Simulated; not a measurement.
## Reading a calculation: LuSb (zincblende structure)

The computed numbers are results of PBE, scalar-relativistic (no spin polarisation) in a plane-wave PAW code at 420 eV, 10×10×10 k-mesh, Gaussian smearing of 0.05 eV; PAW files: the program's generated set soft_2.

This is a trial structure: such lanthanide and actinide compounds mostly take the rock-salt structure.

The relaxed structure (symmetry read at 0.01 Å). Symmetry: F-43m, No. 216, cubic system. Conventional cell: a = 6.843 Å, b = 6.843 Å, c = 6.843 Å, α = 90.00°, β = 90.00°, γ = 90.00°. Lu (site symmetry -43m) is surrounded by 4 Sb at 2.96 Å. Sb (site symmetry -43m) is surrounded by 4 Lu at 2.96 Å. (Shells end 15 % past the nearest neighbour.)

Results at this level of theory:

```
Volume                                                : 40.05 Å³/atom
Band gap                                              : 1.57 eV
Smallest direct gap                                   : 1.57 eV
Bader charges                                         : Lu 1.61; Sb -1.61 e
f electrons (orthogonalised atomic orbitals)          : Lu 14.00
Formation energy from the elements (0 K, uncorrected) : -0.51 eV/atom
Bulk modulus (Birch–Murnaghan)                        : 39 GPa
Pressure derivative B0′                               : 4.0
Shear modulus (Hill)                                  : 5.4 GPa
Young's modulus                                       : 15.5 GPa
Poisson's ratio                                       : 0.43
Elastically stable                                    : yes
```

Formal charges Lu³⁺, Sb³⁻ balance and leave closed shells on every ion, so a band insulator is expected, and the gap is 1.57 eV.

It is direct, 1.57 eV. Within 0.6 eV of the edges the projected states are 70 % Sb 5p at the top of the valence band and 93 % Lu 5d at the bottom of the conduction band. The valence edge mixes anion p with metal states, so the bond is partly covalent and the gap isn't a plain transfer from Sb to Lu.

Bader charges against formal ones: Lu +1.61 (+3), Sb −1.61 (−3). The cations give up 54 % of the formal charge; Bader charges stay under formal ones because the anions' density reaches into the cations' basins, the more so the higher the formal charge and the softer the anion.

**Question.** How stiff is it, in energy terms?

**Answer.** B0·V0 = 39.0 GPa × 40.06 Å³ = 9.74 eV/atom sets the scale: near the minimum ΔE ≈ ½ B0 V0 x², with x = V/V0 − 1, and a pressure of 0.4 GPa squeezes the volume by about 1 %. At the ends of the curve: x = −5.5 % predicts 14.7 meV/atom and the run gives 16.2; x = +10.0 % predicts 48.7 meV/atom and the run gives 41.5. Compression costs more and expansion less than the parabola says, since the crystal stiffens as it shrinks; B0′ measures that.

**Question.** Which Debye temperature follows from the elastic moduli?

**Answer.** K = 39 GPa and G = 5.4 GPa (Hill). With a density of 6.151 g/cm³ (mean mass 148.4 u, 40.05 Å³/atom), K = 39.0 and G = 5.40 GPa from the unrounded constants, v_l = √((K + 4G/3)/ρ) = 2740 m/s and v_t = √(G/ρ) = 940 m/s. The mean [(1/v_l³ + 2/v_t³)/3]^(−1/3) is 1070 m/s, and θ_D = (ħ/k_B)(6π²/V)^(1/3) v_m ≈ 93 K, with V the volume an atom.

Semilocal functionals underestimate band gaps, commonly by a third or more. Spin–orbit coupling, which matters for such heavy elements, is left out.

Wall time of the runs with 2 atoms in the input, where recorded: PBE single point (8 runs), 4.2 to 31 s each; PBE elastic-constant run, 2.6 min. They ran on 2 threads of Arm Neoverse V2. Launch command: `dft run input.yaml --threads 2 --pin off --max-ram 2662MiB --backend cpu --events-out ev --progress --plain --runs-dir out`. Each time covers all that its run computed. The hosts were shared, so the times are rough. The program was a development build.
